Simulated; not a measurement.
# Notes on CoSnAu

```yaml
crystal:
  lattice:
    - [4.47226, 0.00000, 0.00000]
    - [2.23479, -3.88026, 0.00000]
    - [0.00000, 0.00000, 21.87626]
  atoms:
    - { symbol: Sn, position: [0.11589, 0.10758, 0.03999] }
    - { symbol: Sn, position: [0.45145, 0.41386, 0.21466] }
    - { symbol: Sn, position: [0.72962, 0.76126, 0.37912] }
    - { symbol: Au, position: [0.37129, 0.42724, 0.08648] }
    - { symbol: Au, position: [0.81087, 0.69369, 0.25426] }
    - { symbol: Au, position: [0.11087, 0.05107, 0.41237] }
    - { symbol: Co, position: [0.75363, 0.73609, 0.12677] }
    - { symbol: Co, position: [0.02338, 0.08017, 0.29218] }
    - { symbol: Co, position: [0.39265, 0.44025, 0.45479] }
```

Single point with PBE, no spin polarisation. Cutoff 420 eV, PAW datasets, 5×5×1 (shifted by 0, 0.5, 0 steps) k mesh, fermi-dirac filling (width 0.1 eV).

(1) Is it stable against the elements?

(2) Describe some of the short contacts.

(3) Which atom feels the largest force, and which way?

(4) Is there a gap?

Origin: a slab in vacuum, so it need not be a known compound. Caveats: the exchange-correlation potential is rough where the density is thin; no spin polarisation, so a magnetic state may lie lower; the k mesh is coarse if the cell is a metal; atoms or cell far from equilibrium; stress is the mean over slab and vacuum.

Cost: 82 s on 2 threads of Arm Neoverse N1, on a shared host, peak memory 0.91 GiB (start from a saved density). The time holds forces, stress, DOS, ELF.

Answers

(1) 0.73 eV an atom against the elements' usual phases (free molecules for gases, crystals otherwise, with no correction for O₂ or N₂), so at this geometry it isn't bound against them. Relaxing would lower it.

(2) Sn–Au at 2.45 Å: least valence density 0.59 e/Å³ and ELF 0.34 there. Au–Co at 2.50 Å: least valence density 0.45 e/Å³ and ELF 0.26 there. Sn–Co at 2.80 Å: least valence density 0.27 e/Å³ and ELF 0.35 there. These are pseudo-fields; inside the PAW spheres they differ from the all-electron ones.

(3) The largest is on Au4: 3.00 eV/Å, components (2.66, -0.88, 1.09). It makes 165° with the line to a nearest neighbour, Sn1 at 2.45 Å, pointing away from it.

(4) It is a metal, with about 20 states/eV a cell as the mean within 0.25 eV of the Fermi level, mostly Co d (83 %).
